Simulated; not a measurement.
# NbW (Fm-3m): a series of runs

One crystal, NbW, is run at these levels: PBEsol; tasks: relaxation of cell and atoms.

Everything below comes from runs of the program. Logs are shortened: lines on timing, memory, paths and dates and some standing lists are left out, and cuts for length are marked.

### Step 1. The crystal as given

It takes space group Fm-3m (No. 225, cubic). Conventional cell: a = 5.359 Å, b = 5.359 Å, c = 5.359 Å, α = 90.00°, β = 90.00°, γ = 90.00°. Nb (site symmetry m-3m) is surrounded by 6 W at 2.68 Å. W (site symmetry m-3m) is surrounded by 6 Nb at 2.68 Å.

The cell was built by a generator and needn't be a form met in nature.

### Step 2. Relaxation of cell and atoms, PBEsol, target pressure 10 GPa, at which the enthalpy is minimised

input.yaml

```yaml
crystal:
  lattice:
    - [0.0, 2.67934, 2.67934]
    - [2.67934, 0.0, 2.67934]
    - [2.67934, 2.67934, 0.0]
  atoms:
    - { symbol: Nb, position: [0.0, 0.0, 0.0] }
    - { symbol: W, position: [0.5, 0.5, 0.5] }
hamiltonian:
  xc: pbesol
  pseudopotentials: { kind: paw }
kpoints:
  mp_grid: { grid: [9, 9, 9] }
scf:
  occupations: { method: fermi_dirac, width: 0.05 }
output:
  forces: true
  stress: true
  eigenvalues: true
  write_density: true
  write_potential: true
  elf: true
  volumetric_format: npy
relax:
  f_tol: 0.01
  max_steps: 40
  cell: { stress_tol: 0.05, p_target: 10.0 }
```

Potentials or basis: built-in PAW.

Launch:

```
$ dft run input.yaml --threads 2 --pin off --max-ram 5632MiB --backend cpu --events-out ev --progress --plain --runs-dir out
```

Standard output:

```text
Warning: RAYON_NUM_THREADS=2 ignored (pool sized by the plan → 2); use --threads N
Engine: dft, aarch64-unknown-linux-gnu
Pseudopotentials: kind: paw
Pseudopotential: Nb, paw, valence charge 13, recommended cutoff 420 eV (normal), Nb.paw
Pseudopotential: W, paw, valence charge 14, recommended cutoff 420 eV (normal), W.paw
Functional definition: PBEsol
  exchange = pbesol_x
  correlation = pbesol_c
Crystal: 2 atoms, lattice volume = 38.469 Å³
Basis set: ecut = 420 eV, 749 PW (Γ), exchange–correlation on 54×54×54 points (8 copies of the dense FFT grid, shifted against one another)
Bands: 18, of which v1, the nominal top of the filled ones, is band 14 counted from 1 (13 counted from 0)
Symmetry: 48 space group operations
Space group: Fm-3m (ITA 225), of the structure as read, at distance tolerance 3.4e-5 Å
k-points: 35 of 729
Non-local potential: Nb, projectors of the file, l = 0: 3, l = 1: 2, l = 2: 2, l = 3: 1
Non-local potential: W, projectors of the file, l = 0: 3, l = 1: 2, l = 2: 2, l = 3: 1
PAW form: soft (Blöchl's): semilocal exchange-correlation on the pseudo side does not see the compensation charge
PAW frozen core: Nb, regenerated for the run's functional, and the local potential with it (the file was generated under x = pbe(κ = 0.804, μ = 0.2195149727645171), c = pbe(β = 0.06672455060314922))
PAW frozen core: W, regenerated for the run's functional, and the local potential with it (the file was generated under x = pbe(κ = 0.804, μ = 0.2195149727645171), c = pbe(β = 0.06672455060314922))
PAW one-centre angular grid: Nb, 590 points (default); XC on 64 Gauss nodes
PAW one-centre angular grid: W, 590 points (default); XC on 64 Gauss nodes
Initial density: superposition of atomic densities (neutral atoms: chi_scale 0, normalization atom), corrected by the library's trained network
Initial wavefunctions: pseudopotential atomic-orbital guess
Functional: x = pbesol(κ = 0.804, μ = 0.12345679012345678), c = pbesol(β = 0.046)
SCF iter   1: F=—  HF=-14749.545559 eV  |F-HF|=—  |Δ(HF+E_count)|=         —  Δρ=5.33e-3  dr2=1.05e-2  ethr=1.77e-3  ⟨swp⟩=5.2  Hψ=2856  notcnv=0
preconditioner: auto → Kerker (q_TF=auto, 2.572 Å⁻¹)  [metal: Δε(μ)=0.064 eV  Ē_g=4.609 eV  σ=0.050 eV  W_gap=0.30  n_scr=14 (ndim 8)  ℏωp=19.9 eV  f_vac=0.000  D(μ)=1.07/eV (n_scr^D=8)]
SCF iter   2: F=—  HF=-14749.544014 eV  |F-HF|=—  |Δ(HF+E_count)|=   1.55e-3  Δρ=2.97e-3  dr2=3.07e-3  ethr=3.88e-5  ⟨swp⟩=1.4  Hψ=961  notcnv=0
SCF iter   3: F=—  HF=-14749.543297 eV  |F-HF|=—  |Δ(HF+E_count)|=   7.17e-4  Δρ=3.05e-4  dr2=2.24e-5  ethr=1.14e-5  ⟨swp⟩=2.0  Hψ=809  notcnv=0
SCF iter   4: F=—  HF=-14749.543296 eV  |F-HF|=—  |Δ(HF+E_count)|=   7.64e-7  Δρ=4.55e-5  dr2=4.79e-7  ethr=8.28e-8  ⟨swp⟩=2.3  Hψ=948  notcnv=0
iter 5 did not close the SCF: its close was put off for the readings that it lacked (scf_convergence_deferred on its scf_iter line)
SCF iter   5: F=-14749.543296 eV  HF=-14749.543296 eV  |F-HF|=2.22e-10  |Δ(HF+E_count)|=   5.16e-8  Δρ=7.34e-6  dr2=1.16e-8  ethr=1.77e-9  ⟨swp⟩=2.2  Hψ=867  notcnv=0
SCF iter   6: F=-14749.543296 eV  HF=-14749.543296 eV  |F-HF|=2.00e-10  |Δ(HF+E_count)|=  4.95e-10  Δρ=1.34e-6  dr2=6.92e-10  ethr=4.29e-11  ⟨swp⟩=5.8  Hψ=3232  notcnv=0
the search or the solves at the SCF's close seem to have found levels that the self-consistency loop had missed (the run counts 1). By its estimate they hold under 1e-12 electrons; where the run keeps them, the occupations were computed again with them
SCF 1 converged in 6 iterations: F = -14749.543296 eV  dr2 = 6.92e-10
relax step   1: F+E_penalty+E_count = -14749.54329583 eV  Δ(F+E_penalty+E_count) = +0.000e0 eV  max|allowed force component| = 3.478e-29 eV/Å  Δτ_max = 0.0000 Å  P = -6.054 GPa  Ω = 38.469 Å³  (6 SCF iters, dr2 threshold 1.00e-7 eV, accepted)
Crystal: 2 atoms, lattice volume = 33.113 Å³
Basis set: ecut = 420 eV, 645 PW (Γ), exchange–correlation on 54×54×54 points (8 copies of the dense FFT grid, shifted against one another)
Initial density: handed on by an earlier stage of this run
Initial wavefunctions: those handed on with the density
iter 1 solved again at ethr=2.77e-5 eV; its pass at ethr=3.10e-3 eV (dr2=7.49e-3 eV) is discarded
SCF iter   1: F=—  HF=-14749.262605 eV  |F-HF|=—  |Δ(HF+E_count)|=         —  Δρ=6.32e-3  dr2=7.28e-3  ethr=2.77e-5  ⟨swp⟩=2.4  Hψ=4109  notcnv=0
preconditioner: auto → Kerker (q_TF=auto, 2.637 Å⁻¹)  [metal: Δε(μ)=0.056 eV  Ē_g=5.373 eV  σ=0.050 eV  W_gap=0.27  n_scr=14 (ndim 8)  ℏωp=21.4 eV  f_vac=0.000  D(μ)=0.94/eV (n_scr^D=8)]
SCF iter   2: F=—  HF=-14749.263545 eV  |F-HF|=—  |Δ(HF+E_count)|=   9.40e-4  Δρ=3.67e-3  dr2=2.57e-3  ethr=2.70e-5  ⟨swp⟩=1.0  Hψ=630  notcnv=0
SCF iter   3: F=—  HF=-14749.263542 eV  |F-HF|=—  |Δ(HF+E_count)|=   2.91e-6  Δρ=4.93e-4  dr2=9.08e-5  ethr=9.51e-6  ⟨swp⟩=2.4  Hψ=944  notcnv=0
SCF iter   4: F=—  HF=-14749.263526 eV  |F-HF|=—  |Δ(HF+E_count)|=   1.56e-5  Δρ=9.71e-5  dr2=1.94e-6  ethr=3.36e-7  ⟨swp⟩=2.0  Hψ=816  notcnv=0
[... 26 lines left out ...]
SCF iter   4: F=-14749.517312 eV  HF=-14749.517312 eV  |F-HF|=5.55e-10  |Δ(HF+E_count)|=   9.19e-8  Δρ=1.67e-6  dr2=8.68e-10  ethr=7.72e-10  ⟨swp⟩=2.4  Hψ=1107  notcnv=0
iter 5 did not close the SCF: its close was put off for the readings that it lacked (scf_convergence_deferred on its scf_iter line)
SCF iter   5: F=-14749.517312 eV  HF=-14749.517312 eV  |F-HF|=0.00e0  |Δ(HF+E_count)|=  5.06e-10  Δρ=3.31e-7  dr2=1.74e-11  ethr=3.21e-12  ⟨swp⟩=2.3  Hψ=966  notcnv=0
SCF iter   6: F=-14749.517312 eV  HF=-14749.517312 eV  |F-HF|=1.82e-12  |Δ(HF+E_count)|=    0.00e0  Δρ=2.30e-8  dr2=6.27e-14  ethr=1.00e-12  ⟨swp⟩=4.1  Hψ=2556  notcnv=0
SCF 4 converged in 6 iterations: F = -14749.517312 eV  dr2 = 6.27e-14
relax step   4: F+E_penalty+E_count = -14749.51731174 eV  Δ(F+E_penalty+E_count) = +1.570e-2 eV  max|allowed force component| = 1.670e-29 eV/Å  Δτ_max = 0.0000 Å  P = +9.953 GPa  Ω = 35.379 Å³  energy of the carried Pulay correction = +5.868e-4 eV  (6 SCF iters, dr2 threshold 2.00e-7 eV, accepted)
Basis set: ecut = 420 eV, 701 PW (Γ), exchange–correlation on 50×50×50 points (8 copies of the dense FFT grid, shifted against one another)
Initial wavefunctions: pseudopotential atomic-orbital guess (no wavefunctions were taken with the density)
iter 1 solved again at ethr=2.23e-8 eV; its pass at ethr=3.10e-3 eV (dr2=6.01e-6 eV) is discarded
SCF iter   1: F=—  HF=-14749.516725 eV  |F-HF|=—  |Δ(HF+E_count)|=         —  Δρ=1.48e-4  dr2=1.03e-6  ethr=2.23e-8  ⟨swp⟩=3.5  Hψ=4610  notcnv=0
preconditioner: auto → none  [insulator: Δε(μ)=0.125 eV  Ē_g=5.022 eV  σ=0.050 eV  W_gap=0.53  n_scr=14 (ndim 8)  ℏωp=20.7 eV  f_vac=0.000  D(μ)=0.83/eV (n_scr^D=0)  ε∞_Penn≈18.0]
SCF iter   2: F=—  HF=-14749.516725 eV  |F-HF|=—  |Δ(HF+E_count)|=   6.35e-7  Δρ=7.16e-5  dr2=2.22e-7  ethr=3.81e-9  ⟨swp⟩=1.3  Hψ=769  notcnv=0
SCF iter   3: F=—  HF=-14749.516725 eV  |F-HF|=—  |Δ(HF+E_count)|=   8.44e-8  Δρ=4.48e-6  dr2=2.09e-9  ethr=8.21e-10  ⟨swp⟩=2.7  Hψ=1106  notcnv=0
SCF iter   4: F=—  HF=-14749.516725 eV  |F-HF|=—  |Δ(HF+E_count)|=  5.68e-10  Δρ=9.75e-7  dr2=1.16e-10  ethr=7.76e-12  ⟨swp⟩=2.4  Hψ=1012  notcnv=0
iter 5 did not close the SCF: its close was put off for the readings that it lacked (scf_convergence_deferred on its scf_iter line)
SCF iter   5: F=-14749.516725 eV  HF=-14749.516725 eV  |F-HF|=9.09e-12  |Δ(HF+E_count)|=  9.09e-12  Δρ=1.27e-7  dr2=1.53e-12  ethr=1.00e-12  ⟨swp⟩=1.9  Hψ=789  notcnv=0
SCF iter   6: F=-14749.516725 eV  HF=-14749.516725 eV  |F-HF|=7.28e-12  |Δ(HF+E_count)|=  1.82e-12  Δρ=9.87e-9  dr2=1.01e-14  ethr=1.00e-12  ⟨swp⟩=3.6  Hψ=2265  notcnv=0
SCF 5 converged in 6 iterations: F = -14749.516725 eV  dr2 = 1.01e-14
relax step   5: F+E_penalty+E_count = -14749.51672490 eV  Δ(F+E_penalty+E_count) = +5.868e-4 eV  max|allowed force component| = 1.443e-29 eV/Å  Δτ_max = 0.0000 Å  P = +9.952 GPa  Ω = 35.379 Å³  stress off target by 4.82e-2 GPa  SCF on the basis re-selected at this cell (its energy is not comparable with the rows above)  (6 SCF iters)
basis re-selected at this cell: Δ(F+E_penalty+E_count) = +5.868e-4 eV, ΔP = -0.001 GPa vs the last step (what re-selecting the basis moved, of the pressure what is left beyond the Pulay correction that the steps carried, after the strain that the cell walked since its last selection, with what the two solves' SCF thresholds leave and, on support functions, any second-order correction that the steps lacked; it is no measure of the basis error at this ecutwfc). The dense FFT grid was sized anew with the basis: this SCF ran on 25×25×25 points, the steps before it on 27×27×27, so part of this shift can come from that change (see relax.cell in the input reference). This SCF's stress stands 4.82e-2 GPa from its target on what of the cell is left free (relax.cell.stress_tol is 5.00e-2 GPa) and its largest allowed force component is 1.44e-29 eV/Å (relax.f_tol is 1.00e-2 eV/Å): within both
SCF converged after 6 iterations
Free energy (F): -14749.516725 eV
Harris-Foulkes:  -14749.516725 eV  (|F-HF|=7.28e-12)
Internal energy: -14749.509701 eV  (E = F + TS)
E sigma→0 (E₀):  -14749.513213 eV
Entropy (-TS):   -0.007024 eV (-3.512 meV/atom)
Fermi energy:    18.753089 eV
--- Per-component energies (eV) ---
  E_band       = -185.419474
  E_kinetic    = 848.776669
  E_local      = -1471.834086  (includes V_loc(G=0)·N_el)
  E_nonlocal   = 129.714678
  E_hartree    = 498.290517
  E_xc         = -439.531047
  E_vxc        = -451.068506  (∫ρ·V_xc dr)
  E_paw        = -11455.200436  (= ΣΔE_a)
  E_vpaw       = -237.589203  (= ΣTr[D̂ρ^β])
  E_aug_tail   = -0.000058  (compensation charges beyond the density's cutoff)
  E_ewald      = -2860.136438
  E_core_change = 0.410501  (= ΣΔE_core)
  E_smearing   = -0.007024  (= −TS)
  E_closure    = 0.000000  (closes the sum)
  Σ components = -14749.516725   (vs F -14749.516725, Δ=0.00e0)
--- Forces (eV/Å), atoms counted from 1 ---
  atom   1  Nb    -0.00000000     0.00000000     0.00000000
  atom   2  W      0.00000000    -0.00000000     0.00000000
  max |Σ_I F_I| component: 2.58e-29 eV/Å
--- Stress (GPa, compression-positive) ---
        9.951805       0.000000       0.000000
        0.000000       9.951805       0.000000
        0.000000       0.000000       9.951805
  P = ⅓ Tr σ = 9.9518 GPa (99.518 kbar)
--- Band table (eV; the first three rows and the last of 35) ---
  k-point 0: bands = ["-54.6561", "-35.4854", "-18.9995", "-18.9995", "-18.9995", "-11.5706", "-11.5706", "-11.5706", "11.5514", "14.9761", "14.9761", "15.2960", "15.2960", "15.2960", "24.3295", "24.3295", "24.3295", "26.1309"]
  k-point 1: bands = ["-54.6557", "-35.4854", "-19.0011", "-18.9979", "-18.9979", "-11.6003", "-11.5856", "-11.5856", "11.8649", "15.1931", "15.1931", "15.2879", "15.5014", "15.5014", "23.8847", "24.0200", "24.0200", "26.2627"]
  k-point 2: bands = ["-54.6545", "-35.4855", "-19.0054", "-18.9938", "-18.9938", "-11.6747", "-11.6234", "-11.6234", "12.7504", "15.3234", "15.8277", "15.8277", "16.1020", "16.1020", "22.7895", "23.1282", "23.1282", "24.2820"]
  k-point 34: bands = ["-54.6512", "-35.4772", "-19.0950", "-19.0890", "-18.9929", "-11.7256", "-11.6184", "-11.5990", "15.0317", "15.4976", "15.9975", "16.5388", "18.3917", "19.8045", "20.1207", "20.9270", "22.1514", "22.7198"]
--- Relaxed structure (4 steps of the walk, 4 accepted, 1 SCFs on fresh bases) ---
  F+E_penalty+E_count = -14749.51672490 eV   max|allowed force component| = 1.443e-29 eV/Å   (the final SCF, on the basis selected at the relaxed cell)
  cell:  # Å, volume = 35.3788 Å³
    - [-2.16621996209378e-34, 2.6055789368736173, 2.6055789368736173]
    - [2.6055789368736173, -6.867804511550762e-38, 2.6055789368736173]
    - [2.6055789368736173, 2.6055789368736173, -2.9298389189149645e-34]
  atoms:
    - { symbol: Nb, position: [-2.3960253201463543e-35, 1.4975158250891386e-35, 2.6955284851646996e-35] }
    - { symbol: W, position: [0.5, 0.5, 0.5] }
```

Wall time 4.3 s (2 threads of Arm Neoverse V2, shared host); peak memory 0.33 GiB.

Results:

* Free energy: -14749.5167 eV
* Relaxed volume: 17.69 Å³/atom
* Relaxed cell: a = 3.685 Å, b = 3.685 Å, c = 3.685 Å, α = 60.00°, β = 60.00°, γ = 60.00°
* Space group after relaxing (to 0.05 Å): Fm-3m (No. 225)
* Energy change on relaxing (the enthalpy is what falls): +13.3 meV/atom
* Ionic steps: 5
* Pressure after relaxing: 10.0 GPa
* Band gap on the k mesh: none (metal or under the smearing width)

Step by step:
```tsv
step	energy change (eV)	largest force (eV/Å)	volume (Å³)
1	0.0000	0.0000	38.47
2	0.2798	0.0000	33.11
3	0.0103	0.0000	35.66
4	0.0260	0.0000	35.38
5	0.0266	0.0000	35.38
```

Final structure:
```xyz
2
Lattice="0.0000 2.6056 2.6056 2.6056 0.0000 2.6056 2.6056 2.6056 0.0000" Properties=species:S:1:pos:R:3 pbc="T T T"
Nb    0.0000    0.0000    0.0000
W     2.6056    2.6056    2.6056
```

Levels at points of the mesh, in eV from the Fermi level:
```
           k point  band 12  band 13  band 14  band 15  band 16  band 17
(0.00, 0.00, 0.00)    -3.46    -3.46    -3.46     5.58     5.58     5.58
```

Caveat: the plane-wave basis is chosen anew once the cell has moved, so the energies of steps on either side of that aren't comparable; the PAW data sets come from PBE, with cores solved anew for the run's functional, which leaves a small shift of forces and pressure. Spin-orbit coupling is left out, which matters for the levels of W.

### Step 3. Relaxation of cell and atoms, PBEsol, target pressure 20 GPa, at which the enthalpy is minimised

input.yaml, as its differences from that of step 2:

```diff
@@ -19,6 +19,2 @@
   eigenvalues: true
-  write_density: true
-  write_potential: true
-  elf: true
-  volumetric_format: npy
 relax:
@@ -26,2 +22,2 @@
   max_steps: 40
-  cell: { stress_tol: 0.05, p_target: 10.0 }
+  cell: { stress_tol: 0.05, p_target: 20.0 }
```

Potentials or basis: built-in PAW.

Launch:

```
$ dft run input.yaml --threads 2 --pin off --max-ram 5632MiB --backend cpu --events-out ev --progress --plain --runs-dir out
```

It took 4 s on 2 threads of Arm Neoverse V2, shared host; peak memory 0.33 GiB.

It converged, with:

```yaml
Free_energy: -14749.3853 eV
Relaxed_volume: 16.98 Å³/atom
Relaxed_cell: a = 3.635 Å, b = 3.635 Å, c = 3.635 Å, α = 60.00°, β = 60.00°, γ = 60.00°
Space_group_after_relaxing_to_0.05_Å: Fm-3m (No. 225)
Energy_change_on_relaxing_the_enthalpy_is_what_falls: +79.0 meV/atom
Ionic_steps: 5
Pressure_after_relaxing: 20.0 GPa
Band_gap_on_the_k_mesh: none (metal or under the smearing width)
```

Step by step:
| step | energy change (eV) | largest force (eV/Å) | volume (Å³) |
| --- | --- | --- | --- |
| 1 | 0.0000 | 0.0000 | 38.47 |
| 2 | 0.2798 | 0.0000 | 33.11 |
| 3 | 0.1393 | 0.0000 | 34.10 |
| 4 | 0.1571 | 0.0000 | 33.96 |
| 5 | 0.1580 | 0.0000 | 33.96 |

Final structure:
```
CELL_PARAMETERS angstrom
0.00000 2.57017 2.57017
2.57017 0.00000 2.57017
2.57017 2.57017 0.00000
ATOMIC_POSITIONS crystal
Nb 0.00000 0.00000 0.00000
W 0.50000 0.50000 0.50000
```

Levels at points of the mesh, in eV from the Fermi level:
| k point | band 12 | band 13 | band 14 | band 15 | band 16 | band 17 |
| --- | --- | --- | --- | --- | --- | --- |
| (0.00, 0.00, 0.00) | -3.67 | -3.67 | -3.67 | 5.89 | 5.89 | 5.89 |

Caveat: the plane-wave basis is chosen anew once the cell has moved, so the energies of steps on either side of that aren't comparable; the PAW data sets come from PBE, with cores solved anew for the run's functional, which leaves a small shift of forces and pressure. Spin-orbit coupling is left out, which matters for the levels of W.

### Step 4. Relaxation of cell and atoms, PBEsol, target pressure 30 GPa, at which the enthalpy is minimised

input.yaml, as its differences from that of step 3:

```diff
@@ -22,2 +22,2 @@
   max_steps: 40
-  cell: { stress_tol: 0.05, p_target: 20.0 }
+  cell: { stress_tol: 0.05, p_target: 30.0 }
```

Launch:

```
$ dft run input.yaml --threads 2 --pin off --max-ram 5632MiB --backend cpu --events-out ev --progress --plain --runs-dir out
```

Wall time 3.9 s (2 threads of Arm Neoverse V2, shared host); peak memory 0.33 GiB.

The run converged. Its results:

| Item | Value |
| --- | --- |
| Free energy | -14749.2002 eV |
| Relaxed volume | 16.38 Å³/atom |
| Relaxed cell | a = 3.592 Å, b = 3.592 Å, c = 3.592 Å, α = 60.00°, β = 60.00°, γ = 60.00° |
| Space group after relaxing (to 0.05 Å) | Fm-3m (No. 225) |
| Energy change on relaxing (the enthalpy is what falls) | +171.5 meV/atom |
| Ionic steps | 5 |
| Pressure after relaxing | 30.0 GPa |
| Band gap on the k mesh | none (metal or under the smearing width) |

Step by step:
| step | energy change (eV) | largest force (eV/Å) | volume (Å³) |
| --- | --- | --- | --- |
| 1 | 0.0000 | 0.0000 | 38.47 |
| 2 | 0.2798 | 0.0000 | 33.11 |
| 3 | 0.3573 | 0.0000 | 32.68 |
| 4 | 0.3420 | 0.0000 | 32.76 |
| 5 | 0.3431 | 0.0000 | 32.76 |

Final structure:
```
CELL_PARAMETERS angstrom
0.00000 2.53967 2.53967
2.53967 0.00000 2.53967
2.53967 2.53967 0.00000
ATOMIC_POSITIONS crystal
Nb 0.00000 0.00000 0.00000
W 0.50000 0.50000 0.50000
```

Levels at points of the mesh, in eV from the Fermi level:
```csv
k point,band 10,band 11,band 12,band 13,band 14,band 15,band 16,band 17,band 18
"(0.00, 0.00, 0.00)",-4.15,-4.15,-3.87,-3.87,-3.87,6.16,6.16,6.16,7.25
```

Caveat: the plane-wave basis is chosen anew once the cell has moved, so the energies of steps on either side of that aren't comparable; the PAW data sets come from PBE, with cores solved anew for the run's functional, which leaves a small shift of forces and pressure. Spin-orbit coupling is left out, which matters for the levels of W.

### Step 5. The runs side by side

```csv
cell,target pressure (GPa),gap on the mesh (eV),pressure (GPa)
relaxed to 10 GPa,10,none,10.0
relaxed to 20 GPa,20,none,20.0
relaxed to 30 GPa,30,none,30.0
```

Alike in all rows: task relaxation of cell and atoms; level PBEsol; potentials or basis built-in PAW; no spin polarisation; k mesh 9 × 9 × 9; cutoff (eV) 420; smearing fermi-dirac 0.05 eV.

Caveats: the plane-wave basis is chosen anew once the cell has moved, so the energies of steps on either side of that aren't comparable; the PAW data sets come from PBE, with cores solved anew for the run's functional, which leaves a small shift of forces and pressure.

Absolute energies hang on the potentials; compare differences alone.
